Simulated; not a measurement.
## Ta started on a Zn site in zincblende ZnSe, 64 atoms, charge +3

All numbers come from an electronic-structure code (PAW, plane waves, no spin–orbit coupling) at the single k point (¼, ¼, ¼) without its symmetry partners. The atoms were relaxed with PBEsol in a fixed cell; other functionals are single points on those atoms unless said otherwise. The valence top and gap of the host come from its small cell on a dense mesh, with the band extrema sought between the mesh points, lined up by the mean potential, PBEsol gap 1.24 eV, HSE06 gap 2.50 eV. The charge correction uses an assumed dielectric constant of 8.6.

Cell: a = 11.267 Å, b = 11.267 Å, c = 11.267 Å, α = 90.00°, β = 90.00°, γ = 90.00°.

Nearest atoms after relaxation, from the placed atom (for vacancies from the middle of the vacant sites): Se at 2.41 Å, Se at 2.43 Å, Se at 2.43 Å, Se at 2.43 Å.

Chemical potentials μ are those of reference phases of the elements at zero temperature by the same functional (the usual solids, diamond for C, grey Sn, and the molecules H2, N2, O2, F2, Cl2, Br2 and S8).

```tsv
functional	E(defect) − E(host) − Σ nμ + q·E_VBM (eV)	monopole (eV)	alignment (eV)	formation energy at E_F = VBM (eV)	moment (μB)	wall time, shared host
PBEsol	-0.57	1.90	-0.21	1.12	0 (no spin)	9.5 s on NVIDIA GB200 (relaxation)
HSE06	-1.96	1.90	-0.12	-0.18	0 (no spin)	44 s on NVIDIA GB200
```

Task: How does the monopole term follow by hand for this cubic cell?

Result: q²·α·e²/(4πε₀)/(2εL) with the Madelung constant α = 2.837 and e²/4πε₀ = 14.40 eV·Å: 9 × 2.837 × 14.40 / (2 × 8.6 × 11.267) = 1.90 eV.

HSE06 one-electron levels near the gap (the ten most localised at most), from the host's valence top, not corrected for the charge's images:

| level (eV) | spin | filling | atoms sharing it | element of the atom with most weight |
| --- | --- | --- | --- | --- |
| -0.05 | both | 2.00 | 43.6 | spread |
| -0.05 | both | 2.00 | 43.6 | spread |
| 1.83 | both | 0.00 | 3.2 | Ta |
| 1.83 | both | 0.00 | 3.2 | Ta |
| 2.71 | both | 0.00 | 4.4 | Ta |

All elements are taken at their own reference at once; growth conditions shift these energies, within the limits that competing phases set.

The runs had no spin; a d shell or close levels can favour a state with a moment.

One k point and a cell of this size can leave errors of several tenths of an eV in such numbers.
